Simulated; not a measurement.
Computed with DFT PBE, scalar-relativistic, plane waves, PAW. Settings: cutoff 420 eV, Γ-centred meshes spaced at most about 0.3 Å⁻¹, and about 0.25 Å⁻¹ or finer for metals (2π included), Gaussian smearing. No spin polarisation in the final relaxations.

Temperature and zero-point effects are left out.

Compare these two cells of ZnSe2, each relaxed at this level.

A.

```
Zn Se
1.0
    -1.81337    1.81337    4.92356
     1.81337   -1.81337    4.92356
     1.81337    1.81337   -4.92356
Zn Se
1 2
Direct
  0.00000 0.00000 0.00000
  0.37509 0.37509 0.00000
  0.62491 0.62491 0.00000
```

B.

```
Zn Se
1.0
     6.04363    0.00000    0.00000
     0.00000    6.04363    0.00000
     0.00000    0.00000    3.85666
Zn Se
2 4
Direct
  0.00000 0.00000 0.00000
  0.50000 0.50000 0.50000
  0.31519 0.31519 0.00000
  0.68481 0.68481 0.00000
  0.81519 0.18481 0.50000
  0.18481 0.81519 0.50000
```

Question: Which form is favoured at zero pressure, and by what margin per atom?

Answer: B is lower, by 32 meV/atom. A has space group I4/mmm (No. 139), 21.6 Å³/atom and no gap on its mesh; B has the rutile type, space group P4_2/mnm (No. 136), 23.5 Å³/atom and no gap. Counting Se atoms around Zn (those within 1.25 times the shortest such distance or 1.15 times the sum of covalent radii), A has Zn 8 and B has Zn 6. A holds Se–Se pairs (shortest 2.46 Å); in B the shortest Se–Se distance is 3.16 Å. Even the lower one lies +0.09 eV/atom against the reference forms of the elements (uncorrected), so neither is stable at this level. In A, Zn has 8 Se at 2.84 Å, 4 Zn at 3.63 Å and 2 Se at 3.69 Å; around Se lie 1 Se at 2.46 Å, 4 Zn at 2.84 Å, 8 Se at 3.56–3.63 Å and 1 Zn at 3.69 Å. In B, Zn is surrounded by 4 Se at 2.49 Å and 2 Se at 2.69 Å; around Se lie 2 Zn at 2.49 Å and 1 Zn at 2.69 Å. Both come from invented guesses. A third cell relaxed alike, in Pnnm, lies 0.39 eV/atom below the lower of the two.

No dispersion correction is applied, so the spacing and binding between layers, chains or molecules are poorly described (I4/mmm), and this can change margins and order among such cells. A magnetic state wasn't ruled out in cells without spin, among them P4_2/mnm. Cells relaxed within their symmetry can be saddle points.

Run times: 3 of the runs behind this (PBE cell relaxation; inputs of 3 to 6 atoms) took 2.8 to 5.7 min of wall time each, on one thread of Intel Xeon at 2.7 GHz. Launch command: `dft run input.yaml --threads 1 --pin off --max-ram 2560MiB --backend cpu --events-out ev --progress --plain --runs-dir out`. The hosts were shared with other jobs. The program was a development build.
